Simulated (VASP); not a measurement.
Input of a VASP 6.6.1 run:

File POSCAR:

```
NaHF
1.0
    1.6528560000      2.9579380000     -0.0288510000
   -1.7001770000      2.9852580000     -0.0395630000
    0.0299060000     -2.0331740000      4.5309280000
H F Na
1 1 1
Direct
    0.4935620000      0.4935190000      0.4931440000
    0.5839030000      0.5874740000      0.7535250000
    0.0069100000      0.0056090000      0.0038590000
```

The input INCAR.step1:

```
ALGO = Normal
EDIFF = 1E-4
ENCUT = 520
GGA = PE
ISMEAR = -1
ISPIN = 2
LASPH = True
LCHARG = False
LREAL = False
LWAVE = True
MAGMOM = 0 0 0
NBANDS = 18
NELM = 150
PREC = Accurate
SIGMA = 0.1
```

Contents of INCAR.step2:

```
ALGO = Normal
EDIFF = 1E-7
ENCUT = 520
ISIF = 2
ISMEAR = -1
ISPIN = 2
ISTART = 1
LASPH = True
LCHARG = False
LMIXTAU = True
LORBIT = 11
LREAL = False
LWAVE = False
MAGMOM = 0 0 0
METAGGA = R2SCAN
NBANDS = 18
NELM = 150
PREC = Accurate
SIGMA = 0.1
```

Contents of KPOINTS:

```
k-points
0
Gamma
  6 6 4
```

Potentials or basis: VASP PAW PBE potentials, release 64 (H, F, Na_pv).

Run with:

```console
$ cat potpaw_PBE.64/H/POTCAR potpaw_PBE.64/F/POTCAR potpaw_PBE.64/Na_pv/POTCAR > POTCAR
$ cp INCAR.step1 INCAR
$ mpirun -np 1 vasp_std > vasp.out
$ cp INCAR.step2 INCAR
$ mpirun -np 1 vasp_std > vasp.out
```

Question: What does it give for the largest force?

Answer: 1.015 eV/Å.

Question: What does it give for the pressure?

Answer: -1.4 GPa.

Question: What does it give for the band gap on the k mesh?

Answer: None (metal or under the smearing width).

Question: What does it give for the net moment?

Answer: 0.00 μB per cell.

Forces on the atoms (eV/Å):
```
H   -0.004  0.036  1.015
F    0.065  0.022 -1.001
Na  -0.061 -0.058 -0.013
```

Caveat: the k mesh is coarse (spacing up to 0.37 Å⁻¹), so the values aren't converged; the PAW data sets were made with another functional, which shifts forces and pressure a little.

The r2SCAN single point behind this (3 atoms in its input) took 6.3 min on one MPI rank of AMD EPYC 9R45 (Zen 5). The host was shared, so the time is rough.
